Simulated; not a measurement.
The calculation used DFT PBE, scalar-relativistic, plane waves, PAW. All cells share a 420 eV cutoff and Γ-centred k meshes spaced about 0.3 Å⁻¹ or finer (0.25 for metals, 2π included). No spin polarisation.

These are static total energies at zero pressure.

Compare these two cells of SrTa2O5, each relaxed at this level.

A.

```yaml
crystal:
  lattice:
    - [2.06791, -6.14448, 0.00000]
    - [2.06791, 6.14448, 0.00000]
    - [0.00000, 0.00000, 3.97519]
  atoms:
    - { symbol: Sr, position: [0.50000, 0.50000, 0.00000] }
    - { symbol: Ta, position: [0.16575, 0.83425, 0.50000] }
    - { symbol: Ta, position: [0.83425, 0.16575, 0.50000] }
    - { symbol: O, position: [0.15750, 0.84250, 0.00000] }
    - { symbol: O, position: [0.84250, 0.15750, 0.00000] }
    - { symbol: O, position: [0.00000, 0.00000, 0.50000] }
    - { symbol: O, position: [0.34348, 0.65652, 0.50000] }
    - { symbol: O, position: [0.65652, 0.34348, 0.50000] }
```

B.

```yaml
crystal:
  lattice:
    - [1.92306, -5.45191, 0.00000]
    - [1.92306, 5.45191, 0.00000]
    - [0.00000, 0.00000, 11.18348]
  atoms:
    - { symbol: Sr, position: [0.80068, 0.19932, 0.75000] }
    - { symbol: Sr, position: [0.19932, 0.80068, 0.25000] }
    - { symbol: Ta, position: [0.12907, 0.87093, 0.93161] }
    - { symbol: Ta, position: [0.87093, 0.12907, 0.06839] }
    - { symbol: Ta, position: [0.12907, 0.87093, 0.56839] }
    - { symbol: Ta, position: [0.87093, 0.12907, 0.43161] }
    - { symbol: O, position: [0.95557, 0.04442, 0.89933] }
    - { symbol: O, position: [0.68288, 0.31712, 0.95154] }
    - { symbol: O, position: [0.04442, 0.95557, 0.10068] }
    - { symbol: O, position: [0.31712, 0.68288, 0.04846] }
    - { symbol: O, position: [0.95557, 0.04442, 0.60067] }
    - { symbol: O, position: [0.68288, 0.31712, 0.54846] }
    - { symbol: O, position: [0.04442, 0.95557, 0.39932] }
    - { symbol: O, position: [0.31712, 0.68288, 0.45154] }
    - { symbol: O, position: [0.15721, 0.84279, 0.75000] }
    - { symbol: O, position: [0.84279, 0.15721, 0.25000] }
```

Question: Which form is favoured at zero pressure, and by what margin per atom?

Answer: A is lower, by 190 meV/atom. A has space group Cmmm (No. 65), 12.6 Å³/atom and no gap on its mesh; B has space group Cmcm (No. 63), 14.7 Å³/atom and a gap of 0.16 eV. Counting O atoms around Sr and Ta (those within 1.25 times the shortest such distance or 1.15 times the sum of covalent radii, 1.27 where that leaves under three; a plus sign parts nearer from farther groups), A has Sr 12, Ta 6 and B has Sr 6, Ta 5+1. The denser one is the lower, and pressure would at first widen the difference. Both come from trial cells of a structure search.

These runs have no spin–orbit coupling, which can matter for Ta. Kohn–Sham gaps at this level usually fall short of measured ones. Trial moments fell under 0.15 μB along the way in Cmmm; another start might hold them. Small gaps are read on the mesh alone, and bands can cross between its points. With atoms moved at random, A came back. B had no clear such test and can be a saddle point.

Wall-clock times, where recorded: PBE single point (2 runs, 8 atoms), 24 to 25 s each on one thread; PBE cell relaxation (2 runs, 8 to 16 atoms), 2.9 to 15 min each on one thread; PBE phonon run, 39 min on 3 threads. They ran on Arm Neoverse V1. Launch command of the longest: `dft run input.yaml --threads 3 --pin off --max-ram 7680MiB --backend cpu --events-out ev --progress --plain --runs-dir out`. The times give a sense of scale, and aren't a controlled comparison. The hosts were shared, and the program was a development build.
